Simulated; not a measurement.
# GaF (F-43m): a series of runs

One crystal, GaF, is run at these levels: PBEsol, PBE; tasks: phonons, elastic constants, Born charges and dielectric tensor.

All numbers are computed with an electronic-structure code; they aren't measurements. Logs are shortened: lines on timing, memory, paths and dates and some standing lists are left out, and cuts for length are marked.

## Step 1: Starting point

The structure is cubic, space group F-43m (No. 216). Conventional cell: a = 5.154 Å, b = 5.154 Å, c = 5.154 Å, α = 90.00°, β = 90.00°, γ = 90.00°. Ga (site symmetry -43m) is surrounded by 4 F at 2.23 Å. F (site symmetry -43m) is surrounded by 4 Ga at 2.23 Å.

The cell was built by a generator and needn't be a form met in nature.

## Step 2: Phonons, PBEsol

Contents of input.yaml:

```yaml
crystal:
  lattice:
    - [0.0, 2.57696028, 2.57696028]
    - [2.57696028, 0.0, 2.57696028]
    - [2.57696028, 2.57696028, 0.0]
  atoms:
    - { symbol: Ga, position: [0.25, 0.25, 0.25] }
    - { symbol: F, position: [0.0, 0.0, 0.0] }
hamiltonian:
  xc: pbesol
  pseudopotentials: { kind: paw }
kpoints:
  mp_grid: { grid: [7, 7, 7] }
scf:
  occupations: { method: fixed }
phonons:
  method: dfpt
  dielectric: true
  rigid_motions: translations
```

Potentials or basis: built-in PAW.

Command:

```console
dft run input.yaml --threads 2 --pin off --max-ram 5632MiB --backend cpu --events-out ev --progress --plain --runs-dir out
```

Standard output:

```text
Warning: RAYON_NUM_THREADS=2 ignored (pool sized by the plan → 2); use --threads N
Engine: dft, aarch64-unknown-linux-gnu
Pseudopotentials: kind: paw
Pseudopotential: Ga, paw, valence charge 13, recommended cutoff 420 eV (normal), Ga.paw
Pseudopotential: F, paw, valence charge 7, recommended cutoff 420 eV (normal), F.paw
Functional definition: PBEsol
  exchange = pbesol_x
  correlation = pbesol_c
Crystal: 2 atoms, lattice volume = 34.226 Å³
Basis set: ecut = 420 eV, 645 PW (Γ), exchange–correlation on 50×50×50 points (8 copies of the dense FFT grid, shifted against one another)
Bands: 14, of which v1, the nominal top of the filled ones, is band 10 counted from 1 (9 counted from 0)
Symmetry: 24 space group operations
k-points: 64 of 343 (irreducible under 4 space group operations, time reversal used)
Non-local potential: Ga, projectors of the file, l = 0: 2, l = 1: 2, l = 2: 3, l = 3: 1
Non-local potential: F, projectors of the file, l = 0: 2, l = 1: 2, l = 2: 1
PAW form: soft (Blöchl's): semilocal exchange-correlation on the pseudo side does not see the compensation charge
PAW frozen core: Ga, regenerated for the run's functional, and the local potential with it (the file was generated under x = pbe(κ = 0.804, μ = 0.2195149727645171), c = pbe(β = 0.06672455060314922))
PAW frozen core: F, regenerated for the run's functional, and the local potential with it (the file was generated under x = pbe(κ = 0.804, μ = 0.2195149727645171), c = pbe(β = 0.06672455060314922))
PAW one-centre angular grid: Ga, 590 points (default); XC on 64 Gauss nodes
PAW one-centre angular grid: F, 110 points (default); XC on 64 Gauss nodes
Initial density: superposition of atomic densities (neutral atoms: chi_scale 0, normalization atom), corrected by the library's trained network
Initial wavefunctions: pseudopotential atomic-orbital guess
Functional: x = pbesol(κ = 0.804, μ = 0.12345679012345678), c = pbesol(β = 0.046)
SCF iter   1: F=—  HF=-4543.171996 eV  |F-HF|=—  |Δ(HF+E_count)|=         —  Δρ=1.59e-2  dr2=6.25e-2  ethr=1.77e-3  ⟨swp⟩=4.1  Hψ=4039  notcnv=0  defer=80
preconditioner: auto → none  [insulator: Δε(μ)=0.957 eV  Ē_g=17.506 eV  n_scr=14 (ndim 8)  ℏωp=28.4 eV  f_vac=0.073  ε∞_Penn≈3.6]
SCF iter   2: F=—  HF=-4543.166514 eV  |F-HF|=—  |Δ(HF+E_count)|=   5.48e-3  Δρ=1.23e-2  dr2=3.44e-2  ethr=3.13e-4  ⟨swp⟩=2.0  Hψ=2189  notcnv=0  defer=115
SCF iter   3: F=—  HF=-4543.157696 eV  |F-HF|=—  |Δ(HF+E_count)|=   8.82e-3  Δρ=1.39e-3  dr2=5.88e-4  ethr=1.72e-4  ⟨swp⟩=2.0  Hψ=1348  notcnv=0  defer=112
SCF iter   4: F=—  HF=-4543.158109 eV  |F-HF|=—  |Δ(HF+E_count)|=   4.13e-4  Δρ=3.94e-4  dr2=3.52e-5  ethr=2.94e-6  ⟨swp⟩=3.0  Hψ=1659  notcnv=0  defer=115
SCF iter   5: F=—  HF=-4543.158113 eV  |F-HF|=—  |Δ(HF+E_count)|=   3.98e-6  Δρ=9.96e-5  dr2=2.63e-6  ethr=1.76e-7  ⟨swp⟩=2.0  Hψ=1472  notcnv=0  defer=59
SCF iter   6: F=—  HF=-4543.158107 eV  |F-HF|=—  |Δ(HF+E_count)|=   5.58e-6  Δρ=4.12e-5  dr2=4.87e-7  ethr=1.32e-8  ⟨swp⟩=2.0  Hψ=1472  notcnv=0
SCF iter   7: F=—  HF=-4543.158109 eV  |F-HF|=—  |Δ(HF+E_count)|=   1.98e-6  Δρ=5.86e-6  dr2=1.08e-8  ethr=2.44e-9  ⟨swp⟩=3.0  Hψ=1553  notcnv=0
SCF iter   8: F=-4543.158109 eV  HF=-4543.158109 eV  |F-HF|=3.00e-11  |Δ(HF+E_count)|=   2.21e-9  Δρ=4.33e-7  dr2=5.96e-11  ethr=1.00e-12  ⟨swp⟩=5.1  Hψ=5461  notcnv=0
SCF 1 converged in 8 iterations: F = -4543.158109 eV  dr2 = 5.96e-11
NSCF: frozen V_eff on 22 k-points
DFPT response loops at Γ: preconditioner auto → none (the input reference at scf.mixing.eps_inf says where Resta's filter doesn't serve); β = 0.50; Broyden in place of MSR1
── the response to a field inside a basis, on 10×10×10 k-points: an SCF that follows is theirs, and a resumed run solves both again ──
Bands: 11, of which v1, the nominal top of the filled ones, is band 10 counted from 1 (9 counted from 0)
k-points: 110
Initial density: handed on by an earlier stage of this run
Initial wavefunctions: pseudopotential atomic-orbital guess (no wavefunctions were taken with the density)
Eigensolver: Dense (110 Hₖ)
SCF iter   1: F=—  HF=-4543.159761 eV  |F-HF|=—  |Δ(HF+E_count)|=         —  Δρ=5.56e-4  dr2=1.94e-5  ethr=1.00e-1
preconditioner: auto → none  [insulator: Δε(μ)=0.729 eV  Ē_g=14.254 eV  n_scr=14 (ndim 8)  ℏωp=28.4 eV  f_vac=0.065  ε∞_Penn≈5.0]
SCF iter   2: F=—  HF=-4543.159760 eV  |F-HF|=—  |Δ(HF+E_count)|=   7.30e-7  Δρ=2.78e-4  dr2=1.18e-5  ethr=9.72e-8
SCF iter   3: F=—  HF=-4543.159762 eV  |F-HF|=—  |Δ(HF+E_count)|=   1.82e-6  Δρ=1.95e-4  dr2=6.14e-6  ethr=5.88e-8
SCF iter   4: F=—  HF=-4543.159760 eV  |F-HF|=—  |Δ(HF+E_count)|=   1.35e-6  Δρ=2.75e-5  dr2=1.40e-7  ethr=3.07e-8
SCF iter   5: F=-4543.159760 eV  HF=-4543.159760 eV  |F-HF|=5.21e-10  |Δ(HF+E_count)|=   2.95e-8  Δρ=7.85e-6  dr2=8.68e-9  ethr=7.01e-10
SCF 1 converged in 5 iterations: F = -4543.159760 eV  dr2 = 8.68e-9
DFPT response loops at Γ: mixed as the last ones told, above
WARN: field response: ε∞ stands inside a basis, on 10×10×10 points; the force constants stand on the 7×7×7 k-mesh, whose period is 10.82 times the interband length at k = (0.0000, 0.4286, -0.4286), direct gap 1.067 eV, under 14: take them and everything formed from them as unconverged, and compare with a denser kpoints.mp_grid
SCF converged after 8 iterations
Free energy (F): -4543.158109 eV
Harris-Foulkes:  -4543.158109 eV  (|F-HF|=3.00e-11)
Internal energy: -4543.158109 eV  (E = F + TS)
E sigma→0 (E₀):  -4543.158109 eV
Fermi energy:    5.958071 eV
--- Per-component energies (eV) ---
  E_band       = -115.450264
  E_kinetic    = 321.292546
  E_local      = -2646.299142  (includes V_loc(G=0)·N_el)
  E_nonlocal   = 495.559988
  E_hartree    = 1169.676859
  E_xc         = -147.972378
  E_vxc        = -160.048790  (∫ρ·V_xc dr)
  E_paw        = -2136.172089  (= ΣΔE_a)
  E_vpaw       = -465.310619  (= ΣTr[D̂ρ^β])
  E_aug_tail   = 0.002117  (compensation charges beyond the density's cutoff)
  E_ewald      = -1600.151432
  E_core_change = 0.905420  (= ΣΔE_core)
  E_smearing   = -0.000000  (= −TS)
  E_closure    = 0.000000  (closes the sum)
  Σ components = -4543.158109   (vs F -4543.158109, Δ=0.00e0)
--- Band table (eV; the first three rows and the last of 64) ---
  k-point 0: bands = ["-18.3742", "-8.5138", "-8.5138", "-8.5138", "-8.4202", "-8.4202", "0.3860", "0.3860", "0.3860", "0.5478", "12.5995", "12.5995", "12.5995", "17.0613"]
  k-point 1: bands = ["-18.3523", "-8.5055", "-8.5055", "-8.4927", "-8.4204", "-8.4204", "-0.6229", "0.3393", "0.3393", "1.7331", "11.2291", "12.6202", "12.6202", "17.8187"]
  k-point 2: bands = ["-18.3031", "-8.4919", "-8.4919", "-8.4368", "-8.4156", "-8.4156", "-1.4560", "0.2372", "0.2372", "3.0562", "9.2261", "12.5863", "12.5863", "17.0351"]
  k-point 63: bands = ["-18.2436", "-8.4800", "-8.4576", "-8.4207", "-8.4188", "-8.3527", "-1.6514", "-0.5690", "0.0586", "5.0032", "8.5770", "9.6535", "12.5308", "16.0859"]
--- Phonons (Γ-DFPT): 2 representative perturbations + reference, on 64 of 343 k-points (Σ response iterations 7) ---
  k mesh reduced under 4 symmetry operations, with k and −k counted as one. Each operation leaves every solved perturbation unchanged. A smaller set is not considered because the run solves the response to a homogeneous field
  ASR residual: 3.677e-4 → 0.000e0 eV/Å²; symmetrization residual: 1.527e-6 eV/Å²
  ASR residual per site (eV/Å²): 1.64e-5 3.68e-4
  Γ frequencies (cm⁻¹): 0.00 0.00 0.00 155.47 155.47 155.47
  ε∞ (high-frequency dielectric tensor):
        9.359240    -0.000000    -0.000000
       -0.000000     9.359240    -0.000000
       -0.000000    -0.000000     9.359240
  ε⁰ (static dielectric tensor: ions relaxed, cell fixed):
       16.614956     0.000000    -0.000000
        0.000000    16.614956    -0.000000
       -0.000000    -0.000000    16.614956
  ε⁰ − ε∞ (ionic part):
        7.255716     0.000000    -0.000000
        0.000000     7.255716    -0.000000
       -0.000000    -0.000000     7.255716
  softest optical mode at Γ: 155.47 cm⁻¹; the repairs (sum rule, projections) moved no ω² at Γ by more than (2.32 cm⁻¹)²
  Born effective charges Z* (e; rows j = field, columns β = displacement):
    site 0:
         1.34953    0.00000   -0.00000
        -0.00000    1.34953   -0.00000
         0.00000   -0.00000    1.34953
    site 1:
        -1.34953   -0.00000    0.00000
         0.00000   -1.34953    0.00000
        -0.00000    0.00000   -1.34953
  Z* charge neutrality: 7.816e-4 e pre-enforcement
  solved inside a basis spanned on kpoints, on 10×10×10 k-points transformed towards the longest dipole: ε∞ is read to err by 3.0e-2, Z* by 1.4e-2 e (field_mesh: kpoints solves on kpoints); Z* is corrected for what the basis lacks
  optical modes at Γ without the LO–TO term, one row a degenerate level:
      ω (cm⁻¹)  modes    IR ((D/Å)²/amu)
        155.47      3             8.4427
  optical modes at Γ + LO–TO along q̂ = [1.0000, 0.0000, 0.0000]:
      ω (cm⁻¹)  modes    IR ((D/Å)²/amu)
        155.47      2             5.6285
        207.14      1             2.8142
  optical modes at Γ + LO–TO along q̂ = [0.0000, 1.0000, 0.0000]:
      ω (cm⁻¹)  modes    IR ((D/Å)²/amu)
        155.47      2             5.6285
        207.14      1             2.8142
  optical modes at Γ + LO–TO along q̂ = [0.0000, 0.0000, 1.0000]:
      ω (cm⁻¹)  modes    IR ((D/Å)²/amu)
        155.47      2             5.6285
        207.14      1             2.8142
```

Run time: 35 s. Hardware: 2 threads of Arm Neoverse N1, shared host; peak memory 0.5 GiB.

What came out:

```
Free energy                                             : -4543.1581 eV
Band gap on the k mesh                                  : 1.07 eV, direct
Electronic dielectric tensor (diagonal)                 : 9.36
Born charges (mean of the diagonal)                     : Ga +1.35; F -1.35 e
Highest phonon frequency at Γ, LO-TO splitting left out : 155 cm⁻¹
Static dielectric tensor (diagonal)                     : 16.61
```

Phonon frequencies in cm⁻¹ (negative: imaginary):
| q point | frequencies |
| --- | --- |
| (0.000, 0.000, 0.000) | 0 0 0 155 155 155 |

Electronic dielectric tensor:
```
9.36 0.00 0.00
0.00 9.36 0.00
0.00 0.00 9.36
```

Born effective charge tensors (e):
atom 1, Ga
```
1.35 0.00 0.00
0.00 1.35 0.00
0.00 0.00 1.35
```
atom 2, F
```
-1.35  0.00  0.00
 0.00 -1.35  0.00
 0.00  0.00 -1.35
```

Static dielectric tensor, electrons and zone-centre modes:
```
16.61  0.00  0.00
 0.00 16.61  0.00
 0.00  0.00 16.61
```

Caveat: odd divisions of the mesh miss points on the zone boundary, where band edges often lie, so the gap on the mesh can be too wide; the PAW data sets come from PBE, with cores solved anew for the run's functional, which leaves a small shift of forces and pressure.

(Part 1 of 2 ends here.)
